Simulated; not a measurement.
Theory: DFT PBE, scalar-relativistic, plane waves, PAW. Settings of the last relaxation (8-atom cell): 420 eV, 8×8×8 k points, Gaussian smearing of 0.02 eV, no spin polarisation.

Energies over the elements count from the elements' standard structures at the same level, with no fitted energy shifts.

Q: Propose a candidate for a tetragonal narrow-gap semiconductor with formula Cd₄TeSe₃, with a gap near 0.5 eV, a formation energy near −0.58 eV/atom and about 31 Å³ per atom, in a cell of 8 atoms.

A: Cd₄TeSe₃, space group I-42m (No. 121). Cd has 3 Se at 2.69–2.70 Å and 1 Te at 2.84 Å; Te is surrounded by 4 Cd at 2.84 Å; Se on a site of symmetry -42m is surrounded by 4 Cd at 2.69 Å; Se on a site of symmetry -4 is surrounded by 4 Cd at 2.70 Å.

```yaml
crystal:
  lattice:
    - [-3.15182, 3.15182, 6.29498]
    - [3.15182, -3.15182, 6.29498]
    - [3.15182, 3.15182, -6.29498]
  atoms:
    - { symbol: Cd, position: [0.61027, 0.61027, 0.47913] }
    - { symbol: Cd, position: [0.13114, 0.13114, 0.52087] }
    - { symbol: Cd, position: [0.86886, 0.38973, 0.00000] }
    - { symbol: Cd, position: [0.38973, 0.86886, 0.00000] }
    - { symbol: Te, position: [0.00000, 0.00000, 0.00000] }
    - { symbol: Se, position: [0.50000, 0.50000, 0.00000] }
    - { symbol: Se, position: [0.75000, 0.25000, 0.50000] }
    - { symbol: Se, position: [0.25000, 0.75000, 0.50000] }
```

| Quantity | Value |
| --- | --- |
| Volume per atom | 31.27 Å³ |
| Density | 5.40 g/cm³ |
| Energy over the elements | −0.583 eV/atom |
| Gap on the 8×8×8 mesh of the 8-atom cell | 0.47 eV |

It was reached by relaxing an invented guess, and it needn't be the stable form of this composition. Other answers may fit too; this one was computed.

Spin–orbit coupling, which can matter for Te, is left out. Kohn–Sham gaps at this level usually fall short of measured ones. The missing spin–orbit coupling can work the other way here. The reference forms of Se and Te are held partly by dispersion forces, which this level lacks. A structure relaxed within its symmetry needn't be a true minimum.

Wall time of the runs with 8 atoms in the input, where recorded: PBE single point, 5.4 s; PBE cell relaxation, 76 s. They ran on 4 threads of Arm Neoverse V2. Launch command: `dft run input.yaml --threads 4 --pin off --max-ram 8192MiB --backend cpu --events-out ev --progress --plain --runs-dir out`. The times give a sense of scale, and aren't a controlled comparison. The hosts were shared, and the program was a development build.
